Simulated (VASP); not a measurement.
CsH:

```
Cs H
1.0
     0.00000    3.18927    3.18927
     3.18927    0.00000    3.18927
     3.18927    3.18927    0.00000
Cs H
1 1
Cartesian
  0.0000 0.0000 0.0000
  3.1893 3.1893 3.1893
```

The cell was built by a generator and needn't be a form met in nature.

Base run:

| Property | Result |
| --- | --- |
| Program | VASP 6.6.1 |
| Functional | PBE |
| Potentials or basis | VASP PAW PBE potentials, release 64 (Cs_sv, H) |
| Cutoff | 520 eV |
| k mesh | 6 × 6 × 6 |
| Occupations | gaussian, width 0.01 eV |
| Spin | no spin polarisation |

Its results: band gap on the k mesh 2.31 eV, direct; pressure 0.3 GPa.

**Question.** The run is repeated on the same cell with these changes: k mesh from 6 × 6 × 6 to 8 × 8 × 1; further incar settings from ALGO = Fast; EDIFF = 1e-06; NBANDS = 12 to ALGO = Normal; EDIFF = 1e-07; NBANDS = 12. What comes out?

**Answer.** Band gap on the k mesh 2.41 eV, direct; pressure 2.8 GPa.

Caveats: some runs use coarse meshes; spin-orbit coupling is left out, which moves the levels of the heavy elements; an odd mesh through Γ misses points on the zone boundary, where band edges often lie (some runs).

Timing: of two timed runs behind this (PBE single point; inputs of 2 atoms), the shorter took 7.7 s of wall time and the longer 9.9 s, on one MPI rank of Intel Xeon Platinum 8559C (Emerald Rapids). Launch command: `mpirun -np 1 vasp_std > vasp.out`. The hosts were shared, so the times are rough.
